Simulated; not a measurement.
**SrTi3: from a trial structure to a relaxed crystal**

Level of theory: DFT PBE, scalar-relativistic, plane waves, PAW. Cutoff 420 eV, Γ-centred k mesh, Gaussian smearing, no spin polarisation in the final step.

A relaxed cell is given with its space group left out.

```xyz
4
Lattice="4.9435 0.0000 0.0000 -2.4718 4.2812 0.0000 0.0000 0.0000 5.1664" Properties=species:S:1:pos:R:3 pbc="T T T"
Sr    0.0000    0.0000    0.0000
Ti    0.0000    0.0000    2.5832
Ti    0.0000    2.8541    0.0000
Ti    2.4718    1.4271    0.0000
```

Energies over the elements count from the elements' standard structures at the same level, with no empirical corrections.

**Question.** What space group does it have?

**Answer.** P6/mmm (No. 191). Conventional cell: a = 4.944 Å, c = 5.166 Å. Sr has 2 Ti at 2.58 Å and 6 Ti at 2.85 Å; Ti on Wyckoff site b (1 atom of the primitive cell) has 2 Sr at 2.58 Å; Ti on Wyckoff site c (2 atoms of the primitive cell) is coordinated by 3 Sr at 2.85 Å and 3 Ti at 2.85 Å.

**Question.** How far does it lie from the elements in energy?

**Answer.** 2.06 eV/atom.

**Question.** Is it a metal?

**Answer.** Yes, bands cross the Fermi level on the 12×12×10 mesh.

The final run used a 12×12×10 mesh on its 4-atom cell and 0.10 eV smearing. The k mesh leaves about 4 meV/atom of noise in metals. The cell came from a trial start, so SrTi3 may not exist in this structure.

Cost: 3 runs of about 2.2 core-minutes in all, on Arm Neoverse V1 (shared hosts).